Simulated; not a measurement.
All numbers below come from DFT PBE, scalar-relativistic, plane waves, PAW. Settings: cutoff 420 eV, Γ-centred meshes spaced at most about 0.3 Å⁻¹, and about 0.25 Å⁻¹ or finer for metals (2π included), Gaussian smearing. No spin polarisation.

All energies are static (0 K, no zero-point motion).

Problem. Which of these relaxed structures of Li2Ge2N3 is the lowest in energy?
A.

```xyz
7
Lattice="5.1554 -1.5475 0.0000 5.1554 1.5475 0.0000 -1.7003 0.0000 5.0893" Properties=species:S:1:pos:R:3 pbc="T T T"
Li    5.7327    0.0000    1.9278
Li    2.8778    0.0000    3.1615
Ge    8.4854    0.0000    0.9416
Ge    0.1251    0.0000    4.1477
N    -0.8502    0.0000    2.5447
N     6.4534    0.0000    4.0169
N     2.1571    0.0000    1.0724
```

B.

```xyz
14
Lattice="4.9362 -2.9636 0.0000 4.9362 2.9636 0.0000 0.0000 0.0000 5.9245" Properties=species:S:1:pos:R:3 pbc="T T T"
Li    4.9362    0.2451    2.0939
Li    4.9362   -2.3607    1.4407
Li    4.9362   -0.2451    5.0561
Li    4.9362    2.3607    4.4029
Ge    8.0415    0.9705    3.2710
Ge    1.8309    0.9705    3.2710
Ge    8.0415   -0.9705    0.3087
Ge    1.8309   -0.9705    0.3087
N     7.8816    0.7377    1.2400
N     1.9909    0.7377    1.2400
N     4.9362   -1.4020    3.4100
N     7.8816   -0.7377    4.2023
N     1.9909   -0.7377    4.2023
N     4.9362    1.4020    0.4478
```

C.

```xyz
7
Lattice="-1.8641 4.3637 2.5610 1.8641 -4.3637 2.5610 1.8641 4.3637 -2.5610" Properties=species:S:1:pos:R:3 pbc="T T T"
Li    0.0000    0.0000    2.9145
Li    0.0000    4.3637    2.2415
Ge    1.8641    1.7888    2.1811
Ge    1.8641   -1.7888    2.1811
N     1.8641    1.9626    0.2596
N     0.0000    2.4011    2.8206
N     0.0000    4.3637    0.1922
```

Solution. C. The next of these, B, lies 41 meV/atom higher. Forms: C Imm2; B Cmc2_1; A C2/m. Counting N atoms around Ge and Li (those within 1.25 times the shortest such distance or 1.15 times the sum of covalent radii, 1.27 where that leaves under three; a plus sign parts nearer from farther groups; a slash parts the counts of unlike sites): C has Li 3/2+2, Ge 4; B has Li 2/2+2, Ge 4; A has Li 5, Ge 4. Origin: A and B, invented; C, invented, then shaken at random and relaxed again.

In Imm2, C2/m an odd number of electrons in the primitive cell allows no gap without spin; a larger cell or a magnetic state could open one. Cells relaxed within their symmetry can be saddle points. Some structure types and database cells were kept out of the candidates from the start, so a known form may be missing.
